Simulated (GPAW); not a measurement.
# Ga (Pm-3m) in GPAW: notebook

Aim: see how the results for Ga move with the level of theory and the settings. Levels: RPBE, RPBE+D3, RPBE+D3(BJ), RPBE+D3(BJ)+ATM, RPBE+D4. Tasks: relaxation of cell and atoms.

Program: GPAW 26.7.0. These are calculated values, not measurements. Logs are shortened: lines on timing, memory, paths and dates and some standing lists are left out, and cuts for length are marked. The log counts tension as positive stress, the text compression.

### 1 The structure

Symmetry: Pm-3m, No. 221, cubic system. The conventional cell has a = 2.716 Å, b = 2.716 Å, c = 2.716 Å, α = 90.00°, β = 90.00°, γ = 90.00°. Ga (site symmetry m-3m) has 6 Ga at 2.72 Å as nearest neighbours.

The cell was built by a generator and needn't be a form met in nature.

### 2 Relaxation of cell and atoms, RPBE

run.py

```python
from ase import Atoms
from ase.filters import FrechetCellFilter
from ase.io import write
from ase.optimize import BFGS
from gpaw import GPAW, PW

atoms = Atoms(['Ga'],
              cell=[[2.71648, 0.0, 0.0],
                    [0.0, 2.71648, 0.0],
                    [0.0, 0.0, 2.71648]],
              scaled_positions=[[0.0, 0.0, 0.0]],
              pbc=True)

calc = GPAW(mode=PW(600),
            xc='RPBE',
            kpts={'size': (10, 10, 10), 'gamma': True},
            occupations={'name': 'fermi-dirac', 'width': 0.05},
            nbands=7,
            convergence={'density': 1e-05, 'forces': 0.0001},
            maxiter=150,
            txt='gpaw.txt')
atoms.calc = calc
opt = BFGS(FrechetCellFilter(atoms), trajectory='relax.traj', logfile='-')
done = opt.run(fmax=0.02, steps=60)
calc.write('gs.gpw')
write('result.traj', atoms)
print('Converged:', done)
print('Cell:', atoms.cell.cellpar().round(4))
print('Volume:', round(atoms.get_volume(), 4))
print(atoms.get_scaled_positions().round(5))
```

Potentials or basis: the program's PAW data sets (release 1.2.1) made for this functional, pw.

Launch:

```console
OMP_NUM_THREADS=1 python run.py
```

gpaw.txt:

```text
__  _  _
 | _ |_)|_||  |
 |__||  | ||/\| - 26.7.0

Input parameters:
  mode=PW(ecut=600.0),
  convergence={'density': 1e-05, 'forces': 0.0001},
  kpts=MonkhorstPack(size=(10, 10, 10), gamma=True),
  maxiter=150,
  nbands=7,
  occupations=Occupations(name='fermi-dirac', width=0.05),
  xc=XC(name='RPBE')

Diagonalizing LCAO Hamiltonian
Converting LCAO to pw mode
   .------.
  /|      |
 * |      |
 | .------.
 |/      /
 Ga-----*

Atoms  # Å, Bohr magnetons
|   | symbol |        x |        y |        z |    initial magnetic moments |
|---|--------|----------|----------|----------|-----------------------------|
| 0 |     Ga | 0.000000 | 0.000000 | 0.000000 | ( 0.0000,  0.0000,  0.0000) |

Unit cell  # Å
| periodic |        x |        y |        z |  lengths |    angles |
|----------|----------|----------|----------|----------|-----------|
|      yes | 2.716480 | 0.000000 | 0.000000 | 2.716480 | 90.000000 |
|      yes | 0.000000 | 2.716480 | 0.000000 | 2.716480 | 90.000000 |
|      yes | 0.000000 | 0.000000 | 2.716480 | 2.716480 | 90.000000 |

Number of symmetries: 48
Symmetry operations  # r_c * U_cc + t_c -> r_c
|    | kind |            matrix            |
|----|------|------------------------------|
|  0 |  E   |  1, 0, 0,  0, 1, 0,  0, 0, 1 |
|  1 |  σ   |  1, 0, 0,  0, 1, 0,  0, 0,-1 |
|  2 |  σ   |  1, 0, 0,  0, 0, 1,  0, 1, 0 |
|  3 |  C4  |  1, 0, 0,  0, 0, 1,  0,-1, 0 |
|  4 |  C4  |  1, 0, 0,  0, 0,-1,  0, 1, 0 |
|  5 |  σ   |  1, 0, 0,  0, 0,-1,  0,-1, 0 |
|  6 |  σ   |  1, 0, 0,  0,-1, 0,  0, 0, 1 |
|  7 |  C2  |  1, 0, 0,  0,-1, 0,  0, 0,-1 |
|  8 |  σ   |  0, 1, 0,  1, 0, 0,  0, 0, 1 |
[... 148 lines left out ...]
SCF iterations
|iter     | |      energy | eigst |  dens |force |
|---------|-|-------------|-------|-------|------|
|iter:   1| |   -2.475071 | -1.05 |       |      |
|iter:   2| |   -2.474825 | -3.57 | -1.08 |      |
|iter:   3| |   -2.472648 | -3.52 | -1.10 |      |
|iter:   4| |   -2.473291 | -4.24 | -1.62 |      |
|iter:   5| |   -2.473354c| -5.13 | -2.43 |      |
|iter:   6| |   -2.473354c| -7.18 | -3.48 |      |
|iter:   7| |   -2.473354c| -8.55c| -4.27 |      |
|iter:   8| |   -2.473354c| -9.11c| -5.17c|      |
|iter:   9| |   -2.473354c|-10.11c| -5.93c|-24.59c|

Converged in 9 steps
Energy contributions relative to reference atoms: (reference = -52890.610822)

Energy contributions:
  Kinetic:           8.055601
  Coulomb:          -6.416659
  Zero:              0.011472
  External:          0.000000
  Xc:               -4.121134
  Entropy:          -0.005267
  Spinorbit:         0.000000
  ----------------------------
  Free energy:      -2.475988
  Extrapolated:     -2.473354
[... 15 lines left out ...]
No gap
No difference between direct/indirect transitions

[... 32 lines left out ...]
|  0 |  E   |  1, 0, 0,  0, 1, 0,  0, 0, 1 |
|  1 |  σ   |  1, 0, 0,  0, 1, 0,  0, 0,-1 |
|  2 |  σ   |  1, 0, 0,  0, 0, 1,  0, 1, 0 |
|  3 |  C4  |  1, 0, 0,  0, 0, 1,  0,-1, 0 |
|  4 |  C4  |  1, 0, 0,  0, 0,-1,  0, 1, 0 |
|  5 |  σ   |  1, 0, 0,  0, 0,-1,  0,-1, 0 |
|  6 |  σ   |  1, 0, 0,  0,-1, 0,  0, 0, 1 |
|  7 |  C2  |  1, 0, 0,  0,-1, 0,  0, 0,-1 |
|  8 |  σ   |  0, 1, 0,  1, 0, 0,  0, 0, 1 |
[... 148 lines left out ...]
SCF iterations
|iter     | |      energy | eigst |  dens |force |
|---------|-|-------------|-------|-------|------|
|iter:   1| |   -2.476748 | -2.91 |       |      |
|iter:   2| |   -2.476663 | -6.06 | -1.99 |      |
|iter:   3| |   -2.475990c| -4.92 | -2.02 |      |
|iter:   4| |   -2.475945c| -5.62 | -2.64 |      |
|iter:   5| |   -2.475945c| -6.86 | -3.38 |      |
|iter:   6| |   -2.475945c| -7.64c| -4.17 |      |
|iter:   7| |   -2.475945c| -8.40c| -4.96 |      |
|iter:   8| |   -2.475945c| -9.40c| -5.99c|      |
|iter:   9| |   -2.475945c|-10.01c| -6.65c|-24.70c|

Converged in 9 steps
Energy contributions relative to reference atoms: (reference = -52890.610822)

Energy contributions:
  Kinetic:           7.662005
  Coulomb:          -6.108754
  Zero:              0.011114
  External:          0.000000
  Xc:               -4.037582
  Entropy:          -0.005456
  Spinorbit:         0.000000
  ----------------------------
  Free energy:      -2.478673
  Extrapolated:     -2.475945
[... 15 lines left out ...]
No gap
No difference between direct/indirect transitions

Stress tensor  # eV/Ang^3
|         x |         y |         z |
|-----------|-----------|-----------|
| -0.010386 | -0.000000 |  0.000000 |
| -0.000000 | -0.010386 |  0.000000 |
|  0.000000 |  0.000000 | -0.010386 |

Forces  # eV/Ang
|       x |       y |       z |
|---------|---------|---------|
| 0.00000 | 0.00000 | 0.00000 |  # Ga   0

Interpolating wave functions to new cell

       Ga

Atoms  # Å, Bohr magnetons
|   | symbol |        x |        y |        z |    initial magnetic moments |
|---|--------|----------|----------|----------|-----------------------------|
| 0 |     Ga | 0.000000 | 0.000000 | 0.000000 | ( 0.0000,  0.0000,  0.0000) |

Unit cell  # Å
| periodic |        x |        y |        z |  lengths |    angles |
|----------|----------|----------|----------|----------|-----------|
|      yes | 2.767591 | 0.000000 | 0.000000 | 2.767591 | 90.000000 |
|      yes | 0.000000 | 2.767591 | 0.000000 | 2.767591 | 90.000000 |
|      yes | 0.000000 | 0.000000 | 2.767591 | 2.767591 | 90.000000 |

Number of symmetries: 48
Symmetry operations  # r_c * U_cc + t_c -> r_c
|    | kind |            matrix            |
|----|------|------------------------------|
|  0 |  E   |  1, 0, 0,  0, 1, 0,  0, 0, 1 |
|  1 |  σ   |  1, 0, 0,  0, 1, 0,  0, 0,-1 |
|  2 |  σ   |  1, 0, 0,  0, 0, 1,  0, 1, 0 |
|  3 |  C4  |  1, 0, 0,  0, 0, 1,  0,-1, 0 |
|  4 |  C4  |  1, 0, 0,  0, 0,-1,  0, 1, 0 |
|  5 |  σ   |  1, 0, 0,  0, 0,-1,  0,-1, 0 |
|  6 |  σ   |  1, 0, 0,  0,-1, 0,  0, 0, 1 |
|  7 |  C2  |  1, 0, 0,  0,-1, 0,  0, 0,-1 |
|  8 |  σ   |  0, 1, 0,  1, 0, 0,  0, 0, 1 |
[... 148 lines left out ...]
SCF iterations
|iter     | |      energy | eigst |  dens |force |
|---------|-|-------------|-------|-------|------|
|iter:   1| |   -2.493580 | -1.75 |       |      |
|iter:   2| |   -2.492260 | -4.86 | -1.40 |      |
|iter:   3| |   -2.481752 | -3.72 | -1.43 |      |
|iter:   4| |   -2.481008 | -4.42 | -2.04 |      |
|iter:   5| |   -2.481010c| -5.69 | -2.80 |      |
|iter:   6| |   -2.481011c| -7.08 | -3.54 |      |
|iter:   7| |   -2.481011c| -7.93c| -4.36 |      |
|iter:   8| |   -2.481011c| -9.12c| -5.38c|      |
|iter:   9| |   -2.481011c| -9.98c| -6.00c|-25.47c|

Converged in 9 steps
Energy contributions relative to reference atoms: (reference = -52890.610822)

Energy contributions:
  Kinetic:           6.084945
  Coulomb:          -4.862515
  Zero:              0.009970
  External:          0.000000
  Xc:               -3.711013
  Entropy:          -0.004795
  Spinorbit:         0.000000
  ----------------------------
  Free energy:      -2.483408
  Extrapolated:     -2.481011
[... 15 lines left out ...]
No gap
No difference between direct/indirect transitions

Stress tensor  # eV/Ang^3
|         x |         y |        z |
|-----------|-----------|----------|
|  0.000351 | -0.000000 | 0.000000 |
| -0.000000 |  0.000351 | 0.000000 |
|  0.000000 |  0.000000 | 0.000351 |

Forces  # eV/Ang
|        x |       y |       z |
|----------|---------|---------|
| -0.00000 | 0.00000 | 0.00000 |  # Ga   0

# Writing to gs.gpw (mode='')
```

stdout:

```text
Step          Energy          fmax
BFGS:    0       -2.475988        0.263964
BFGS:    1       -2.478673        0.210564
BFGS:    2       -2.483408        0.007433
Converged: True
Cell: [ 2.7676  2.7676  2.7676 90.     90.     90.    ]
Volume: 21.1985
[[0. 0. 0.]]
```

Wall time 7.2 s (1 thread of Intel Xeon 6975P-C (Granite Rapids), shared host); peak memory 0.14 GiB.

Results:

* Free energy: -2.4834 eV
* Relaxed volume: 21.20 Å³/atom
* Relaxed cell: a = 2.768 Å, b = 2.768 Å, c = 2.768 Å, α = 90.00°, β = 90.00°, γ = 90.00°
* Space group after relaxing (to 0.05 Å): Pm-3m (No. 221)
* Energy gained by relaxing: 7.7 meV/atom
* Ionic steps: 3
* Pressure after relaxing: -0.1 GPa
* Band gap on the k mesh: none (metal or under the smearing width)

Step by step:
| step | energy change (eV) | largest force (eV/Å) | pressure (GPa) | volume (Å³) |
| --- | --- | --- | --- | --- |
| 1 | 0.0000 | 0.0000 | 2.11 | 20.05 |
| 2 | -0.0026 | 0.0000 | 1.66 | 20.27 |
| 3 | -0.0077 | 0.0000 | -0.06 | 21.20 |

Final structure:
```xyz
1
Lattice="2.7676 0.0000 0.0000 0.0000 2.7676 0.0000 0.0000 0.0000 2.7676" Properties=species:S:1:pos:R:3 pbc="T T T"
Ga    0.0000    0.0000    0.0000
```

Caveat: the real-space grid changes only in steps as the cell moves.

### 3 Relaxation of cell and atoms, RPBE+D3

Changes to run.py since step 2:

```diff
@@ -1,2 +1,3 @@
 from ase import Atoms
+from ase.calculators.mixing import SumCalculator
 from ase.filters import FrechetCellFilter
@@ -4,2 +5,3 @@
 from ase.optimize import BFGS
+from dftd3.ase import DFTD3
 from gpaw import GPAW, PW
@@ -21,3 +23,3 @@
             txt='gpaw.txt')
-atoms.calc = calc
+atoms.calc = SumCalculator([calc, DFTD3(method='rpbe', damping='d3zero')])
 opt = BFGS(FrechetCellFilter(atoms), trajectory='relax.traj', logfile='-')
```

Potentials or basis: the program's PAW data sets (release 1.2.1) made for this functional, pw.

Launch:

```console
OMP_NUM_THREADS=1 python run.py
```

It took 7.2 s on 1 thread of Intel Xeon 6975P-C (Granite Rapids), shared host; peak memory 0.15 GiB.

It converged, with:

```
Free energy                            : -2.7430 eV
Relaxed volume                         : 20.34 Å³/atom
Relaxed cell                           : a = 2.730 Å, b = 2.730 Å, c = 2.730 Å, α = 90.00°, β = 90.00°, γ = 90.00°
Space group after relaxing (to 0.05 Å) : Pm-3m (No. 221)
Energy gained by relaxing              : 0.4 meV/atom
Ionic steps                            : 3
Pressure after relaxing                : 0.0 GPa
Band gap on the k mesh                 : none (metal or under the smearing width)
Dispersion energy per atom             : -0.264 eV
```

The path:
| step | energy change (eV) | largest force (eV/Å) | pressure (GPa) | volume (Å³) |
| --- | --- | --- | --- | --- |
| 1 | 0.0000 | 0.0000 | 0.55 | 20.05 |
| 2 | -0.0002 | 0.0000 | 0.44 | 20.11 |
| 3 | -0.0004 | 0.0000 | 0.02 | 20.34 |

Final structure:
```yaml
crystal:
  lattice:
    - [2.72961, 0.00000, 0.00000]
    - [0.00000, 2.72961, 0.00000]
    - [0.00000, 0.00000, 2.72961]
  atoms:
    - { symbol: Ga, position: [0.00000, 0.00000, 0.00000] }
```

Levels at points of the mesh, in eV from the Fermi level:
```
           k point  band 1  band 2  band 3  band 4
(0.00, 0.00, 0.00)  -10.47    8.91    8.91    8.91
(0.50, 0.00, 0.00)   -6.25   -4.08   12.32   12.32
(0.50, 0.50, 0.00)   -1.67   -0.66   -0.66    4.14
(0.50, 0.50, 0.50)    2.62    2.62    2.62    3.75
```

Caveat: the real-space grid changes only in steps as the cell moves; pairwise dispersion overbinds metals, which lowers pressure and volume.

### 4 Relaxation of cell and atoms, RPBE+D3(BJ)

Changes to run.py since step 3:

```diff
@@ -23,3 +23,3 @@
             txt='gpaw.txt')
-atoms.calc = SumCalculator([calc, DFTD3(method='rpbe', damping='d3zero')])
+atoms.calc = SumCalculator([calc, DFTD3(method='rpbe', damping='d3bj')])
 opt = BFGS(FrechetCellFilter(atoms), trajectory='relax.traj', logfile='-')
```

Launch:

```console
OMP_NUM_THREADS=1 python run.py
```

Wall time 12 s (1 thread of Intel Xeon 6975P-C (Granite Rapids), shared host); peak memory 0.17 GiB.

The run converged. Its results:

| Item | Value |
| --- | --- |
| Free energy | -4.1790 eV |
| Relaxed volume | 16.01 Å³/atom |
| Relaxed cell | a = 2.520 Å, b = 2.520 Å, c = 2.520 Å, α = 90.00°, β = 90.00°, γ = 90.00° |
| Space group after relaxing (to 0.05 Å) | Pm-3m (No. 221) |
| Energy gained by relaxing | 200.1 meV/atom |
| Ionic steps | 5 |
| Pressure after relaxing | -0.1 GPa |
| Band gap on the k mesh | none (metal or under the smearing width) |
| Dispersion energy per atom | -1.966 eV |

Step by step:
| step | energy change (eV) | largest force (eV/Å) | pressure (GPa) | volume (Å³) |
| --- | --- | --- | --- | --- |
| 1 | 0.0000 | 0.0000 | -12.62 | 20.05 |
| 2 | -0.0971 | 0.0000 | -10.53 | 18.73 |
| 3 | -0.1658 | 0.0000 | 9.18 | 14.74 |
| 4 | -0.1989 | 0.0000 | -1.51 | 16.25 |
| 5 | -0.2001 | 0.0000 | -0.08 | 16.01 |

Final structure:
```
Ga
1.0
     2.52022    0.00000    0.00000
     0.00000    2.52022    0.00000
     0.00000    0.00000    2.52022
Ga
1
Direct
  0.00000 0.00000 0.00000
```

Levels at points of the mesh, in eV from the Fermi level:
```csv
k point,band 1,band 2,band 3,band 4
"(0.00, 0.00, 0.00)",-12.21,10.72,10.72,10.72
"(0.50, 0.00, 0.00)",-6.66,-5.29,15.32,15.32
"(0.50, 0.50, 0.00)",-0.97,-0.97,-0.52,4.17
"(0.50, 0.50, 0.50)",3.26,3.26,3.26,7.13
```

Caveat: the real-space grid changes only in steps as the cell moves; the volume moved by over 15 % at a fixed basis, so the end points are rough; pairwise dispersion overbinds metals, which lowers pressure and volume.

### 5 Relaxation of cell and atoms, RPBE+D3(BJ)+ATM

Changes to run.py since step 4:

```diff
@@ -23,3 +23,3 @@
             txt='gpaw.txt')
-atoms.calc = SumCalculator([calc, DFTD3(method='rpbe', damping='d3bj')])
+atoms.calc = SumCalculator([calc, DFTD3(damping='d3bj', params_tweaks=dict(method='rpbe', atm=True))])
 opt = BFGS(FrechetCellFilter(atoms), trajectory='relax.traj', logfile='-')
```

Launch:

```console
OMP_NUM_THREADS=1 python run.py
```

It took 13 s on 1 thread of Intel Xeon 6975P-C (Granite Rapids), shared host; peak memory 0.16 GiB.

It converged, with:

- Free energy: -4.1575 eV
- Relaxed volume: 16.08 Å³/atom
- Relaxed cell: a = 2.524 Å, b = 2.524 Å, c = 2.524 Å, α = 90.00°, β = 90.00°, γ = 90.00°
- Space group after relaxing (to 0.05 Å): Pm-3m (No. 221)
- Energy gained by relaxing: 192.4 meV/atom
- Ionic steps: 5
- Pressure after relaxing: -0.1 GPa
- Band gap on the k mesh: none (metal or under the smearing width)
- Dispersion energy per atom: -1.934 eV

The path:
| step | energy change (eV) | largest force (eV/Å) | pressure (GPa) | volume (Å³) |
| --- | --- | --- | --- | --- |
| 1 | 0.0000 | 0.0000 | -12.40 | 20.05 |
| 2 | -0.0936 | 0.0000 | -10.32 | 18.76 |
| 3 | -0.1604 | 0.0000 | 8.78 | 14.85 |
| 4 | -0.1912 | 0.0000 | -1.45 | 16.31 |
| 5 | -0.1924 | 0.0000 | -0.09 | 16.08 |

Final structure:
```
Ga
1.0
     2.52392    0.00000    0.00000
     0.00000    2.52392    0.00000
     0.00000    0.00000    2.52392
Ga
1
Direct
  0.00000 0.00000 0.00000
```

Levels at points of the mesh, in eV from the Fermi level:
```csv
k point,band 1,band 2,band 3,band 4
"(0.00, 0.00, 0.00)",-12.18,10.69,10.69,10.69
"(0.50, 0.00, 0.00)",-6.65,-5.27,15.26,15.26
"(0.50, 0.50, 0.00)",-0.97,-0.97,-0.54,4.17
"(0.50, 0.50, 0.50)",3.25,3.25,3.25,7.05
```

Caveat: the real-space grid changes only in steps as the cell moves; the volume moved by over 15 % at a fixed basis, so the end points are rough; pairwise dispersion overbinds metals, which lowers pressure and volume.

### 6 Relaxation of cell and atoms, RPBE+D4

Changes to run.py since step 5:

```diff
@@ -5,3 +5,3 @@
 from ase.optimize import BFGS
-from dftd3.ase import DFTD3
+from dftd4.ase import DFTD4
 from gpaw import GPAW, PW
@@ -23,3 +23,3 @@
             txt='gpaw.txt')
-atoms.calc = SumCalculator([calc, DFTD3(damping='d3bj', params_tweaks=dict(method='rpbe', atm=True))])
+atoms.calc = SumCalculator([calc, DFTD4(method='rpbe')])
 opt = BFGS(FrechetCellFilter(atoms), trajectory='relax.traj', logfile='-')
```

Potentials or basis: the program's PAW data sets (release 1.2.1) made for this functional, pw.

Launch:

```console
OMP_NUM_THREADS=1 python run.py
```

Run time: 13 s. Hardware: 1 thread of Intel Xeon 6975P-C (Granite Rapids), shared host; peak memory 0.16 GiB.

The run converged. Its results:

```yaml
Free_energy: -3.3462 eV
Relaxed_volume: 18.43 Å³/atom
Relaxed_cell: a = 2.641 Å, b = 2.641 Å, c = 2.641 Å, α = 90.00°, β = 90.00°, γ = 90.00°
Space_group_after_relaxing_to_0.05_Å: Pm-3m (No. 221)
Energy_gained_by_relaxing: 26.0 meV/atom
Ionic_steps: 5
Pressure_after_relaxing: 0.0 GPa
Band_gap_on_the_k_mesh: none (metal or under the smearing width)
Dispersion_energy_per_atom: -0.916 eV
```

The path:
| step | energy change (eV) | largest force (eV/Å) | pressure (GPa) | volume (Å³) |
| --- | --- | --- | --- | --- |
| 1 | 0.0000 | 0.0000 | -4.39 | 20.05 |
| 2 | -0.0119 | 0.0000 | -3.51 | 19.58 |
| 3 | -0.0237 | 0.0000 | 1.76 | 18.00 |
| 4 | -0.0259 | 0.0000 | -0.19 | 18.48 |
| 5 | -0.0260 | 0.0000 | -0.01 | 18.43 |

Final structure:
```
Ga
1.0
     2.64150    0.00000    0.00000
     0.00000    2.64150    0.00000
     0.00000    0.00000    2.64150
Ga
1
Cartesian
  0.0000 0.0000 0.0000
```

Levels at points of the mesh, in eV from the Fermi level:
```tsv
k point	band 1	band 2	band 3	band 4
(0.00, 0.00, 0.00)	-11.15	9.62	9.62	9.62
(0.50, 0.00, 0.00)	-6.42	-4.55	13.48	13.48
(0.50, 0.50, 0.00)	-1.25	-0.79	-0.79	4.14
(0.50, 0.50, 0.50)	2.85	2.85	2.85	5.01
```

Caveat: the real-space grid changes only in steps as the cell moves; pairwise dispersion overbinds metals, which lowers pressure and volume.

### 7 Overview

```csv
level,gap on the mesh (eV),pressure (GPa),relaxed volume (Å³/atom)
RPBE,none,-0.1,21.20
RPBE+D3,none,0.0,20.34
RPBE+D3(BJ),none,-0.1,16.01
RPBE+D3(BJ)+ATM,none,-0.1,16.08
RPBE+D4,none,0.0,18.43
```

Alike in all rows: task relaxation of cell and atoms; potentials or basis the program's PAW data sets (release 1.2.1) made for this functional, pw; no spin polarisation; cell relaxed; k mesh 10 × 10 × 10; cutoff (eV) 600; smearing fermi-dirac 0.05 eV.

Caveats: the real-space grid changes only in steps as the cell moves; pairwise dispersion overbinds metals, which lowers pressure and volume (some runs); the volume moved by over 15 % at a fixed basis, so the end points are rough (some runs).

Total energies depend on the potentials used, so only differences within one code and one set of settings carry meaning.
